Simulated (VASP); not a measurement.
# MgF2 (distorted fluorite): one PBEsol single-point calculation in two programs

```
Mg F
1.0
    -0.04660    2.42100    2.41520
     2.51020   -0.07620    2.44480
     2.46060    2.40110   -0.02670
Mg F
1 2
Direct
  0.02530 0.95830 0.03340
  0.25600 0.27130 0.22980
  0.75610 0.72470 0.77710
```

The two codes use different PAW datasets and cutoffs. VASP's cell holds 16 valence electrons and the unnamed code's 24. The unnamed code's stress includes a Pulay correction; VASP's doesn't.

Cutoffs: 520 eV in VASP, 420 eV in the unnamed code. k meshes: 8×8×8 and 8×8×8.

```tsv
	VASP	unnamed code
gap between bands v and c on the k mesh	6.06 eV	6.09 eV
least direct gap on the k mesh	6.71 eV	6.74 eV
pressure	1.1 GPa	2.0 GPa
largest force	1.23 eV/Å	1.23 eV/Å
```

Forces (eV/Å), VASP:

| atom | Fx | Fy | Fz |
| --- | --- | --- | --- |
| Mg | 0.204 | -0.414 | 0.182 |
| F | -0.208 | 0.918 | -0.796 |
| F | 0.005 | -0.504 | 0.614 |

unnamed code:

```csv
atom,Fx,Fy,Fz
Mg,0.205,-0.417,0.183
F,-0.207,0.920,-0.794
F,0.003,-0.503,0.612
```

Run time: the PBEsol single point behind this (3 atoms in its input) took 2.3 min on one MPI rank of Intel Xeon Platinum 8488C. Launch command: `mpirun -np 1 vasp_std`. The host was shared with other jobs.
